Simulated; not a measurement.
Computed with DFT PBE, scalar-relativistic, plane waves, PAW. Settings: cutoff 420 eV, Γ-centred meshes spaced at most about 0.3 Å⁻¹, and about 0.25 Å⁻¹ or finer for metals (2π included), Gaussian smearing. No spin polarisation.

All energies are static (0 K, no zero-point motion).

Problem. Order these relaxed structures of Cd2Te by energy, lowest first, with the energy over the lowest of them.
A.

```
CELL_PARAMETERS angstrom
6.13859 0.00000 0.00000
0.00000 7.23011 0.00000
0.00000 0.00000 4.46723
ATOMIC_POSITIONS crystal
Cd 0.31338 0.89310 0.50000
Cd 0.68662 0.10690 0.50000
Cd 0.18662 0.39310 0.00000
Cd 0.81338 0.60690 0.00000
Te 0.50000 0.50000 0.50000
Te 0.00000 0.00000 0.00000
```

B.

```
CELL_PARAMETERS angstrom
4.50803 0.00000 0.00000
0.00000 4.50803 0.00000
0.00000 0.00000 9.89098
ATOMIC_POSITIONS crystal
Cd 0.50000 0.50000 0.00000
Cd 0.00000 0.00000 0.00000
Cd 0.00000 0.00000 0.50000
Cd 0.50000 0.50000 0.50000
Te 0.50000 0.00000 0.80985
Te 0.00000 0.50000 0.19015
```

Solution. A (0 meV/atom), B (17 meV/atom). Forms: A Pnnm; B P4/nmm. Counting Te atoms around Cd (those within 1.25 times the shortest such distance or 1.15 times the sum of covalent radii; the shortest distance is added where it is long for a bond; a slash parts the counts of unlike sites): A has Cd 3; B has Cd 4/4 from 3.8 Å. Both come from invented guesses.

The k mesh leaves some 4 meV/atom of noise in the energy of each metallic cell. Spin–orbit coupling, which can matter for Te, is left out. Cells relaxed within their symmetry can be saddle points. Some structure types and database cells were kept out of the candidates from the start, so a known form may be missing.
